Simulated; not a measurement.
The calculation used DFT PBE, scalar-relativistic, plane waves, PAW. All cells share a 420 eV cutoff and Γ-centred k meshes spaced at most about 0.3 Å⁻¹ (about 0.25 or finer for metals, 2π included). No spin polarisation.

All energies are static (0 K, no zero-point motion).

Question: Which of these relaxed structures of SiGe2 is the lowest in energy?
A.

```cif
data_structure
_symmetry_space_group_name_H-M 'Fmmm'
_symmetry_Int_Tables_number 69
_cell_length_a 5.3908
_cell_length_b 5.6259
_cell_length_c 8.4876
_cell_angle_alpha 90.000
_cell_angle_beta 90.000
_cell_angle_gamma 90.000
_cell_volume 257.42
loop_
_atom_site_label
_atom_site_type_symbol
_atom_site_symmetry_multiplicity
_atom_site_Wyckoff_symbol
_atom_site_fract_x
_atom_site_fract_y
_atom_site_fract_z
_atom_site_occupancy
Si1 Si 4 b 0.50000 0.00000 0.00000 1
Ge1 Ge 8 c 0.00000 0.75000 0.25000 1
```

B.

```cif
data_structure
_symmetry_space_group_name_H-M 'P6/mmm'
_symmetry_Int_Tables_number 191
_cell_length_a 4.8772
_cell_length_b 4.8772
_cell_length_c 2.6094
_cell_angle_alpha 90.000
_cell_angle_beta 90.000
_cell_angle_gamma 120.000
_cell_volume 53.75
loop_
_atom_site_label
_atom_site_type_symbol
_atom_site_symmetry_multiplicity
_atom_site_Wyckoff_symbol
_atom_site_fract_x
_atom_site_fract_y
_atom_site_fract_z
_atom_site_occupancy
Si1 Si 1 b 0.00000 0.00000 0.50000 1
Ge1 Ge 2 d 0.33333 0.66667 0.50000 1
```

C.

```cif
data_structure
_symmetry_space_group_name_H-M 'Fm-3m'
_symmetry_Int_Tables_number 225
_cell_length_a 6.2207
_cell_length_b 6.2207
_cell_length_c 6.2207
_cell_angle_alpha 90.000
_cell_angle_beta 90.000
_cell_angle_gamma 90.000
_cell_volume 240.72
loop_
_atom_site_label
_atom_site_type_symbol
_atom_site_symmetry_multiplicity
_atom_site_Wyckoff_symbol
_atom_site_fract_x
_atom_site_fract_y
_atom_site_fract_z
_atom_site_occupancy
Si1 Si 4 a 0.00000 0.00000 0.00000 1
Ge1 Ge 8 c 0.25000 0.25000 0.75000 1
```

Answer: B. The next of these, C, lies 68 meV/atom higher. Forms: B P6/mmm; C fluorite type, Fm-3m; A Fmmm. Counting Ge atoms around Si (those within 1.25 times the shortest such distance or 1.15 times the sum of covalent radii, 1.27 where that leaves under three; the shortest distance is added where it exceeds 1.18 times the sum of covalent radii): B has Si 6 from 2.8 Å; C has Si 8; A has Si 4. All come from invented guesses. Shaken at random and relaxed again, A falls into a cell with space group R-3m (No. 166), 0.32 eV/atom lower, so it is a saddle point or a shallow minimum. Shaking its atoms at random and relaxing again lowers B by a further 8 meV/atom, so it isn't a firm minimum. The lowest form computed isn't among them: it has Si and Ge ordered on diamond sites, space group Imma (No. 74), 22.6 Å³/atom and lies 0.31 eV/atom below the best shown. Even the lowest of the cells shown lies +0.32 eV/atom against the elements.

Cells without such a test can be saddle points. Some candidate types were left out of the draw beforehand, so a known form may be missing.
